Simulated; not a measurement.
In3AsN2, ordered on the zincblende lattice (I-4m2) with 6 atoms a cell, relaxed with r2SCAN. It is tetragonal, I-4m2 (No. 119); conventional cell a = 3.816 Å, c = 15.837 Å, 19.21 Å³ an atom. N has 4 In at 2.20–2.23 Å; In has 4 N at 2.20 Å; In has 2 N at 2.23 Å and 2 As at 2.56 Å; As has 4 In at 2.56 Å.

```
N In As
1.0
    -1.90780    1.90780    7.91828
     1.90780   -1.90780    7.91828
     1.90780    1.90780   -7.91828
N In As
2 3 1
Direct
  0.18055 0.18055 0.00000
  0.81945 0.81945 0.00000
  0.75000 0.25000 0.50000
  0.39194 0.89194 0.50000
  0.10806 0.60806 0.50000
  0.50000 0.50000 0.00000
```

The questions ask for values computed with a plane-wave code on this geometry. (Calculated; non-magnetic; the phase may be known or hypothetical.)

Given (10×10×10 mesh): PBE gives no gap: the lowest nominally empty band dips 0.19 eV below the top of the last filled one (its bottom at Γ–M (0.40 of the way from Γ), the top at S), so the cell is a metal or semimetal at this level.

**Question.** What does PBE+SOC give for the gap (10×10×10 mesh)?

**Answer.** PBE+SOC gives no gap: the lowest nominally empty band dips 0.13 eV below the top of the last filled one (its bottom at k = (0.100, 0.200, -0.200), the top at S), so the cell is a metal or semimetal at this level.

**Question.** What does r2SCAN give for the gap (10×10×10 mesh)?

**Answer.** r2SCAN gives no gap: the lowest nominally empty band dips 0.16 eV below the top of the last filled one (its bottom at Γ–M (0.20 of the way from Γ), the top at S), so the cell is a metal or semimetal at this level.

**Question.** What do these levels agree on?

**Answer.** No level opens a gap, but no hybrid is among them, and semilocal functionals can close a real gap.

Only the levels marked +SOC include spin-orbit coupling.

Coordinates of k points refer to the reciprocal vectors of the primitive cell of the runs.

Run times: 5 timed runs behind this (inputs of 6 atoms) took 17 s to 3.4 min of wall time each (median 41 s), on 2 threads of AMD EPYC 7R13 (Zen 3), plus one NVIDIA H100 GPU for one of the runs. Among them: PBE band structure, 22 s on 2 threads; r2SCAN single point, 41 s on 2 threads; r2SCAN relaxation, 1.8 min on 2 threads; PBE relaxation, 3.4 min on 2 threads. This isn't a like-for-like benchmark. The hosts were shared, so the times are rough. The program was a development build.
